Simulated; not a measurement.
An input (plane waves, PAW) for ThCr2Si2-type CaFe2P2 that has something wrong with it:

```yaml
crystal:
  lattice:
    - [-1.8988391145, 1.8988391145, 4.9712495698]
    - [1.8988391145, -1.8988391145, 4.9712495698]
    - [1.8988391145, 1.8988391145, -4.9712495698]
  atoms:
    - { symbol: Ca, position: [0.0, 0.0, 0.0] }
    - { symbol: Fe, position: [0.75, 0.25, 0.5], spin: 2.5 }
    - { symbol: Fe, position: [0.25, 0.75, 0.5], spin: 2.5 }
    - { symbol: P, position: [0.3570139348, 0.3570139348, 0.0] }
    - { symbol: P, position: [0.6429860652, 0.6429860652, 0.0] }
basis:
  ecutwfc: 500
  ecutrho_ratio: 4
kpoints:
  mp_grid: { grid: [10, 10, 10] }
hamiltonian:
  xc: r2scan
scf:
  occupations: { method: gaussian, width: 0.05 }
  mixing_beta: 400
  max_iter: 80
output:
  forces: true
  stress: true
magnetization:
  spin_polarized: true
```

Launched as:
```sh
dft run input.yaml --threads 4 --pin off --max-ram 7168MiB --backend cpu --events-out ev --progress --plain --runs-dir out
```

Problem. What is wrong with it?

Solution. A keyword of another program. Against the sound input: scf.mixing_beta: 400 (the cap on iterations is only a precaution).

What the program printed:

```
Error: YAML parse error: error: line 21 column 3: unknown field `mixing_beta`, expected one of max_iter, algorithm, n_extra_bands, self_checks, convergence, lower_state_search, omitted_lower_state_checks, lower_solution_reach, mixing, occupations, eigensolver, initial_density, exx
  --> <input>:21:3
   |
```

The input was refused before any iteration. Cost: 0.02 s on 4 threads of AMD EPYC 9R45 96-Core Processor (Zen 5), with other jobs on the host, peak memory 0.03 GiB. The run before the change (r²SCAN, 500 eV, 10×10×10 mesh) gave:

| run | P (GPa) | gap on the mesh (eV) | cell moment (μB) | largest force component (eV/Å) |
| --- | --- | --- | --- | --- |
| sound | 0.0 | metal | 0.00 | 0.000 |

The two runs also differ in their start: the sound one had the moments 0.00, 0.05, 0.05, 0.00, 0.00 μB typed, and went on from the state of an earlier run.

The start was a prototype's sites filled with these elements; the Crystallography Open Database holds the compound in this structure.
